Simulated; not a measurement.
Structure optimisation: gallium, bcc

Method: DFT, revPBE, plane waves (420 eV) with PAW, scalar-relativistic. (PAW data from PBE, frozen cores regenerated.)

k-point mesh 13×13×13, Fermi-Dirac smearing 0.1 eV, no spin polarisation. Cell and atoms relax.

Starting structure:

```yaml
crystal:
  lattice:
    - [-1.6983540166, 1.6983540166, 1.6983540166]
    - [1.6983540166, -1.6983540166, 1.6983540166]
    - [1.6983540166, 1.6983540166, -1.6983540166]
  atoms:
    - { symbol: Ga, position: [0.0, 0.0, 0.0] }
hamiltonian:
  xc: revpbe
  pseudopotentials:
    kind: paw
    paw:
      Ga: "pseudopotentials/Ga.paw"
basis:
  ecutwfc: 420
  fft_grid_basis: typed
kpoints:
  mp_grid: { grid: [13, 13, 13], shift: [0, 0, 0] }
magnetization:
  spin_polarized: false
scf:
  occupations: { method: fermi_dirac, width: 0.1 }
relax:
  max_steps: 60
  f_tol: 0.01
  cell: {}
```

Task: What cell does the relaxation end in?

Result: Im-3m with a = 3.403 Å; 19.70 Å³ per atom against 19.59 at the start (0.5 %).

Task: How much energy does the relaxation gain?

Result: 0.1 meV per atom.

Path of the relaxation (the plane waves are chosen anew near the end, which can shift the energy a little):

```json
{"step": "0", "E − E(final) (meV/atom)": "0.08", "V (Å³/atom)": "19.595", "P (GPa)": "0.26", "max force (eV/Å)": "0.000"}
{"step": "1", "E − E(final) (meV/atom)": "0.03", "V (Å³/atom)": "19.696", "P (GPa)": "0.03", "max force (eV/Å)": "0.000"}
{"step": "2", "E − E(final) (meV/atom)": "0.00", "V (Å³/atom)": "19.696", "P (GPa)": "0.03", "max force (eV/Å)": "0.000"}
```

Cost: the revPBE relaxation behind this took 2 s of wall time on 2 threads of Arm Neoverse V1. Command: `dft run input.yaml --threads 2 --pin off --max-ram 5120MiB --backend cpu --events-out ev --progress --plain --runs-dir out`. The host was shared, and the program was a development build.
